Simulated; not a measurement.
## Li started at a second open point in rocksalt LiBr, 65 atoms, charge +1

Computed with DFT, PBEsol, PAW, plane waves.

Command:

```sh
dft run in.yaml --threads 8 --pin off --max-ram 13300MiB --runs-dir r --events-out ev --progress --plain
```

The input less its lattice and atoms:

```yaml
crystal:
  symmetry: { detect: false }
kpoints:
  mp_grid: { grid: [1, 1, 1], shift: [0.25, 0.25, 0.25] }
hamiltonian:
  xc: pbesol
total_charge: 1
scf:
  occupations: { method: fermi_dirac, width: 0.01 }
relax:
  f_tol: 0.03
  max_steps: 80
  escape_saddle: false
  adjacent_minimum: "off"
output:
  forces: true
  eigenvalues: true
  populations: true
  charged_corrections: { epsilon: 13 }
```

Start:

```
Br Li
1.0
    10.82263    0.00000    0.00000
     0.00000   10.82263    0.00000
     0.00000    0.00000   10.82263
Br Li
32 33
Direct
  0.24681 0.00158 0.00021
  0.24768 0.99927 0.49959
  0.24852 0.49661 0.00094
  0.24815 0.50043 0.49824
  0.75010 0.00147 0.00107
  0.74834 0.00261 0.49966
  0.74930 0.50185 0.99986
  0.75267 0.50070 0.50137
  0.00196 0.25007 0.99837
  0.00015 0.25261 0.50041
  0.99877 0.75132 0.99855
  0.00090 0.74867 0.49931
  0.50038 0.25062 0.00128
  0.49853 0.25255 0.49887
  0.49617 0.75164 0.00298
  0.49784 0.75284 0.50169
  0.99821 0.99985 0.24888
  0.00207 0.00006 0.75265
  0.99898 0.50045 0.24917
  0.99896 0.49960 0.74950
  0.49901 0.00136 0.25006
  0.50021 0.99617 0.75126
  0.49734 0.49858 0.24896
  0.50104 0.50125 0.75094
  0.25072 0.25060 0.25158
  0.25123 0.25068 0.74971
  0.24700 0.74996 0.24984
  0.24749 0.74896 0.75144
  0.75227 0.25194 0.24804
  0.74658 0.24915 0.75117
  0.74917 0.75347 0.25359
  0.74942 0.74974 0.75140
  0.99632 0.99852 0.00102
  0.99752 0.99884 0.50096
  0.00110 0.50258 0.00290
  0.99756 0.50020 0.49937
  0.50367 0.00011 0.00552
  0.49930 0.99999 0.49674
  0.50204 0.50128 0.00142
  0.49980 0.50010 0.49919
  0.25014 0.25152 0.00239
  0.25123 0.24764 0.50119
  0.25321 0.75013 0.99806
  0.24729 0.75122 0.49813
  0.74819 0.24865 0.99967
  0.75223 0.24637 0.50083
  0.75125 0.75106 0.99768
  0.74936 0.75030 0.49964
  0.25136 0.99860 0.24898
  0.25159 0.99629 0.74886
  0.25371 0.50064 0.25011
  0.24781 0.50162 0.74895
  0.75119 0.00175 0.24885
  0.74972 0.00223 0.75090
  0.75390 0.49851 0.24773
  0.74943 0.50003 0.74992
  0.99975 0.24966 0.24797
  0.00006 0.25152 0.74741
  0.99923 0.74942 0.25055
  0.99874 0.75081 0.75237
  0.50021 0.25194 0.25155
  0.50090 0.24913 0.74922
  0.49740 0.74820 0.24702
  0.50158 0.74816 0.75189
  0.37692 0.37406 0.49857
```

Steps:

| step | energy less the first (eV) | largest force component (eV/Å) |
| --- | --- | --- |
| start | 0.000 | 3.238 |
| 1 | -1.431 | 1.784 |
| 2 | -2.353 | 0.646 |
| 3 | -2.698 | 0.249 |
| 4 | -2.826 | 0.281 |
| 5 | -2.894 | 0.350 |
| 6 | -2.984 | 0.282 |
| 7 | -3.092 | 0.125 |
| 8 | -3.223 | 0.105 |
| 9 | -3.324 | 0.045 |
| 10 | -3.346 | 0.030 |

A structure on the way, about -2.89 eV from the start:

```xyz
65
Lattice="10.8226 0.0000 0.0000 0.0000 10.8226 0.0000 0.0000 0.0000 10.8226" Properties=species:S:1:pos:R:3 pbc="T T T"
Br    2.7118    0.0681    0.0125
Br    2.7164   10.6811    5.4167
Br    2.7461    5.3711    0.0090
Br    2.4466    5.6624    5.4072
Br    8.1207   10.8162    0.0063
Br    8.1482   10.7915    5.4141
Br    8.0440    5.4036    0.0112
Br    8.2652    5.3973    5.4229
Br    0.0642    2.7168    0.0125
Br   10.6750    2.7210    5.4168
Br   10.8116    8.1254    0.0063
Br   10.7872    8.1530    5.4141
Br    5.3667    2.7508    0.0086
Br    5.6597    2.4521    5.4059
Br    5.3987    8.0490    0.0112
Br    5.3921    8.2698    5.4227
Br    0.0236    0.0281    2.7184
Br    0.0191    0.0232    8.1166
Br   10.7984    5.4153    2.6608
Br   10.8115    5.4143    8.1686
Br    5.4108   10.8032    2.6603
Br    5.4101   10.8159    8.1681
Br    5.3552    5.3600    3.0199
Br    5.3675    5.3716    7.8913
Br    2.7610    2.7659    3.0048
Br    2.7368    2.7416    7.9026
Br    2.7020    8.1361    2.6619
Br    2.7000    8.1295    8.1667
Br    8.1322    2.7067    2.6605
Br    8.1241    2.7047    8.1666
Br    8.0846    8.0894    2.7207
Br    8.0910    8.0957    8.1148
Li   10.8189    0.0017    0.0050
Li   10.7376   10.7426    5.4171
Li   10.7991    5.4290    0.0024
Li   10.7743    5.4603    5.4187
Li    5.4238   10.8041    0.0022
Li    5.4551   10.7785    5.4188
Li    5.3980    5.4026   10.7830
Li    5.9687    5.9739    5.4795
Li    2.7126    2.7161   10.7786
Li    2.1619    2.1668    5.4651
Li    2.6859    8.1389    0.0019
Li    2.6532    8.1642    5.4179
Li    8.1347    2.6906    0.0015
Li    8.1602    2.6589    5.4175
Li    8.1140    8.1189    0.0062
Li    8.2014    8.2056    5.4179
Li    2.7188   10.7946    2.6799
Li    2.7164   10.8024    8.1598
Li    2.6079    5.5038    2.6650
Li    2.6448    5.4712    8.1362
Li    8.1310   10.8069    2.6931
Li    8.1289   10.8102    8.1387
Li    8.1438    5.3952    2.6817
Li    8.1411    5.3978    8.1624
Li   10.7899    2.7232    2.6796
Li   10.7969    2.7203    8.1602
Li   10.8021    8.1357    2.6926
Li   10.8049    8.1331    8.1391
Li    5.4992    2.6122    2.6658
Li    5.4657    2.6485    8.1348
Li    5.3907    8.1483    2.6815
Li    5.3929    8.1451    8.1622
Li    4.0728    4.0792    4.9998
```

End:

```
Br Li
1.0
    10.82263    0.00000    0.00000
     0.00000   10.82263    0.00000
     0.00000    0.00000   10.82263
Br Li
32 33
Cartesian
  2.7073 0.0116 0.0329
  2.7012 10.7918 5.4320
  2.7100 5.4068 10.8131
  2.6905 5.4267 5.4479
  8.1089 0.0089 0.0275
  8.1045 0.0125 5.4283
  8.1060 5.4112 0.0324
  8.1474 5.4153 5.4330
  0.0059 2.7104 0.0330
  10.7874 2.7052 5.4320
  0.0030 8.1120 0.0278
  0.0077 8.1085 5.4285
  5.4013 2.7139 10.8134
  5.4219 2.6946 5.4481
  5.4055 8.1099 0.0324
  5.4106 8.1516 5.4332
  0.0034 0.0090 2.7319
  10.8209 0.0047 8.1346
  10.7894 5.4111 2.7258
  0.0072 5.4078 8.1315
  5.4056 10.7942 2.7258
  5.4016 0.0125 8.1315
  5.4254 5.4301 2.7170
  5.4125 5.4175 8.1686
  2.6882 2.6924 2.7185
  2.6992 2.7031 8.1662
  2.7054 8.1475 2.7254
  2.7102 8.1092 8.1317
  8.1434 2.7093 2.7258
  8.1055 2.7137 8.1319
  8.1085 8.1123 2.7319
  8.1130 8.1165 8.1346
  10.8128 10.8159 0.0154
  10.7876 10.7918 5.4386
  10.7885 5.4146 10.8048
  10.8038 5.4208 5.4479
  5.4113 10.7924 10.8048
  5.4166 10.8090 5.4482
  5.4258 5.4304 10.8187
  5.6565 5.6609 5.6785
  2.6852 2.6909 10.8166
  2.4588 2.4635 5.6708
  2.7003 8.1504 10.8063
  2.6970 8.1365 5.4478
  8.1446 2.7063 10.8062
  8.1311 2.7015 5.4479
  8.1215 8.1274 0.0155
  8.1475 8.1527 5.4394
  2.6853 10.7923 2.7172
  2.6946 10.7862 8.1745
  2.4572 5.6553 2.4790
  2.6993 5.4162 8.1591
  8.1485 10.7894 2.7196
  8.1187 10.8194 8.1524
  8.1444 5.4305 2.7181
  8.1534 5.4203 8.1761
  10.7878 2.6908 2.7173
  10.7822 2.7010 8.1746
  10.7852 8.1541 2.7199
  10.8159 8.1249 8.1523
  5.6510 2.4617 2.4789
  5.4126 2.7047 8.1598
  5.4257 8.1496 2.7184
  5.4160 8.1589 8.1760
  4.0589 4.0632 4.0735
```

Self-consistency was reached.

Time: 94 s of wall time on 8 threads of an EPYC 7R43 processor, on a host shared with other runs; peak host memory 1.9 GiB.

Problem. How much energy did the relaxation gain, and which atom moved most?

Solution. 3.35 eV in 10 steps, from a start with small random displacements (neighbours that lie too close to an added atom are first pushed off); atom 65 (Li) moved 1.32 Å, the median atom 0.05 Å (drift of the whole cell removed).

The one k point has no symmetry partners, which can distort the end along one axis.
